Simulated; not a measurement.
# ZrC₂, all-electron reference calculation

This is ZrC₂ placed on the sites of the fluorite structure (a generated, not necessarily known, phase), then sheared and rattled, one atom being moved towards a neighbour.

PBE, all-electron PAW with datasets made for this cell, scalar-relativistic, cores by Dirac's equation, point nucleus. k-points 3×3×3 Γ-centred, Fermi–Dirac smearing of 0.15 eV. The mesh is coarse, so the numbers hold for this sampling and aren't converged over the zone. In metals such a mesh can move stress, forces and moments by their own size. Spin-restricted. Holes or spare electrons on the non-metal atoms can carry spin, which this run forbids.

Extended XYZ with forces in eV/Å (pressure in GPa):

```xyz
3
Lattice="-2.6465 -0.0647 2.6716 0.0058 2.6038 2.6127 -2.6222 2.6385 -0.0404" Properties=species:S:1:pos:R:3:forces:R:3 pbc="T T T" pressure=16.51
Zr   -1.1729    3.3254    2.9863   -3.8775   -3.6083   -3.1114
C    -2.7007    4.6502    4.3770    0.3391   -0.2523   -0.5021
C    -5.4147    7.0455    6.6533    3.5384    3.8606    3.6135
```

Stress tensor (GPa, compression positive):
```
19.01 19.88 16.00
19.88 21.26 14.56
16.00 14.56  9.27
```
